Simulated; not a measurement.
All numbers below come from DFT PBE, scalar-relativistic, plane waves, PAW. All cells share a 420 eV cutoff and Γ-centred k meshes spaced at most about 0.3 Å⁻¹ (about 0.25 or finer for metals, 2π included). No spin polarisation.

These are static total energies at zero pressure.

**Question.** Order these relaxed structures of TaW₄ by energy, lowest first, with the energy over the lowest of them.
A.

```cif
data_structure
_symmetry_space_group_name_H-M 'R-3m:H'
_symmetry_Int_Tables_number 166
_cell_length_a 4.5329
_cell_length_b 4.5329
_cell_length_c 13.8802
_cell_angle_alpha 90.000
_cell_angle_beta 90.000
_cell_angle_gamma 120.000
_cell_volume 246.99
loop_
_atom_site_label
_atom_site_type_symbol
_atom_site_symmetry_multiplicity
_atom_site_Wyckoff_symbol
_atom_site_fract_x
_atom_site_fract_y
_atom_site_fract_z
_atom_site_occupancy
Ta1 Ta 3 b 0.33333 0.66667 0.16667 1
W1 W 6 c 0.66667 0.33333 0.23445 1
W2 W 6 c 0.00000 0.00000 0.29828 1
```

B.

```cif
data_structure
_symmetry_space_group_name_H-M 'R-3m:H'
_symmetry_Int_Tables_number 166
_cell_length_a 3.0248
_cell_length_b 3.0248
_cell_length_c 32.1320
_cell_angle_alpha 90.000
_cell_angle_beta 90.000
_cell_angle_gamma 120.000
_cell_volume 254.60
loop_
_atom_site_label
_atom_site_type_symbol
_atom_site_symmetry_multiplicity
_atom_site_Wyckoff_symbol
_atom_site_fract_x
_atom_site_fract_y
_atom_site_fract_z
_atom_site_occupancy
Ta1 Ta 3 a 0.00000 0.00000 0.00000 1
W1 W 6 c 0.33333 0.66667 0.26455 1
W2 W 6 c 0.00000 0.00000 0.19974 1
```

C.

```cif
data_structure
_symmetry_space_group_name_H-M 'I4/m'
_symmetry_Int_Tables_number 87
_cell_length_a 6.0382
_cell_length_b 6.0382
_cell_length_c 4.6337
_cell_angle_alpha 90.000
_cell_angle_beta 90.000
_cell_angle_gamma 90.000
_cell_volume 168.94
loop_
_atom_site_label
_atom_site_type_symbol
_atom_site_symmetry_multiplicity
_atom_site_Wyckoff_symbol
_atom_site_fract_x
_atom_site_fract_y
_atom_site_fract_z
_atom_site_occupancy
Ta1 Ta 2 a 0.00000 0.00000 0.00000 1
W1 W 8 h 0.79831 0.41156 0.00000 1
```

**Answer.** A (0 meV/atom), C (359 meV/atom), B (440 meV/atom). Forms: A R-3m; C I4/m; B R-3m. Counting all near atoms (those within 1.25 times the shortest distance at each site; a plus sign parts nearer from farther groups): A has Ta 8+6, W 8+6; C has Ta 12, W 12; B has Ta 12, W 12. All come from invented guesses.

These runs have no spin–orbit coupling, which can matter for Ta and W. Cells relaxed within their symmetry can be saddle points. Some structure types and database cells were kept out of the candidates from the start, so a known form may be missing.
